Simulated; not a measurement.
Method: DFT PBE, scalar-relativistic, plane waves, PAW. All cells share a 420 eV cutoff and Γ-centred k meshes spaced at most about 0.3 Å⁻¹ (about 0.25 or finer for metals, 2π included). No spin polarisation.

These are static total energies at zero pressure.

Two relaxed structures of Hf4Cl:

A.

```
CELL_PARAMETERS angstrom
-3.04236 3.04236 3.04236
3.04236 -3.04236 3.04236
3.04236 3.04236 -3.04236
ATOMIC_POSITIONS crystal
Hf 0.00000 0.00000 0.50000
Hf 0.50000 0.00000 0.00000
Hf 0.50000 0.50000 0.50000
Hf 0.00000 0.50000 0.00000
Cl 0.00000 0.00000 0.00000
```

B.

```
CELL_PARAMETERS angstrom
-1.95278 1.95278 8.15089
1.95278 -1.95278 8.15089
1.95278 1.95278 -8.15089
ATOMIC_POSITIONS crystal
Hf 0.39258 0.39258 0.00000
Hf 0.60742 0.60742 0.00000
Hf 0.75000 0.25000 0.50000
Hf 0.25000 0.75000 0.50000
Cl 0.00000 0.00000 0.00000
```

Question: Which form is favoured at zero pressure, and by what margin per atom?

Answer: B is lower, by 49 meV/atom. A has space group Im-3m (No. 229), 22.5 Å³/atom and no gap on its mesh; B has space group I4/mmm (No. 139), 24.9 Å³/atom and no gap. Counting Hf atoms around Cl (those within 1.25 times the shortest such distance or 1.15 times the sum of covalent radii; the shortest distance is added where it is long for a bond), A has Cl 8 and B has Cl 8 from 3.3 Å. The lower one is the more open, so pressure narrows the difference. Even the lower one lies +0.55 eV/atom against the reference forms of the elements (uncorrected), so neither is stable at this level. Both come from invented guesses. The lowest form computed isn't among them: it has space group Pm-3m (No. 221), 21.6 Å³/atom and lies 0.52 eV/atom below the best shown.

These runs have no spin–orbit coupling, which can matter for Hf. A magnetic state wasn't ruled out in cells without spin, among them Im-3m, I4/mmm. Cells relaxed within their symmetry can be saddle points. Some structure types and database cells were kept out of the candidates from the start, so a known form may be missing.
